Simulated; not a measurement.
Relaxing cobalt (simple cubic)

Level of theory: DFT, BLYP, plane waves (420 eV) with PAW, scalar-relativistic. The PAW files were generated under PBE, with cores re-solved for the functional.

k-point mesh 14×14×14, Fermi-Dirac smearing 0.1 eV, no spin polarisation. Cell and atoms relax.

Starting structure:

```yaml
crystal:
  lattice:
    - [2.286848805, 0.0, 0.0]
    - [0.0, 2.286848805, 0.0]
    - [0.0, 0.0, 2.286848805]
  atoms:
    - { symbol: Co, position: [0.0, 0.0, 0.0] }
hamiltonian:
  xc: blyp
  pseudopotentials:
    kind: paw
    paw:
      Co: "pseudopotentials/Co.paw"
basis:
  ecutwfc: 420
  fft_grid_basis: typed
kpoints:
  mp_grid: { grid: [14, 14, 14], shift: [0, 0, 0] }
magnetization:
  spin_polarized: false
scf:
  occupations: { method: fermi_dirac, width: 0.1 }
relax:
  max_steps: 60
  f_tol: 0.01
  cell: {}
```

Problem. What cell does the relaxation end in?

Solution. Pm-3m with a = 2.320 Å; 12.50 Å³ per atom against 11.96 at the start (4.5 %).

Problem. How much energy does the relaxation gain?

Solution. 12.3 meV per atom.

Path of the relaxation (the plane waves are chosen anew near the end, which can shift the energy a little):

```tsv
step	E − E(final) (meV/atom)	V (Å³/atom)	P (GPa)	max force (eV/Å)
0	12.29	11.959	7.67	0.000
1	3.35	12.222	3.62	0.000
2	0.67	12.466	0.23	0.000
3	0.68	12.484	0.00	0.000
4	0.00	12.484	0.15	0.000
5	0.01	12.495	0.00	0.000
6	0.00	12.495	0.01	0.000
```

Spin polarisation is off here; a magnetic state may lie lower.

Run time: the BLYP relaxation behind this took 4.8 s on 2 threads (processor not recorded). The program was a development build.
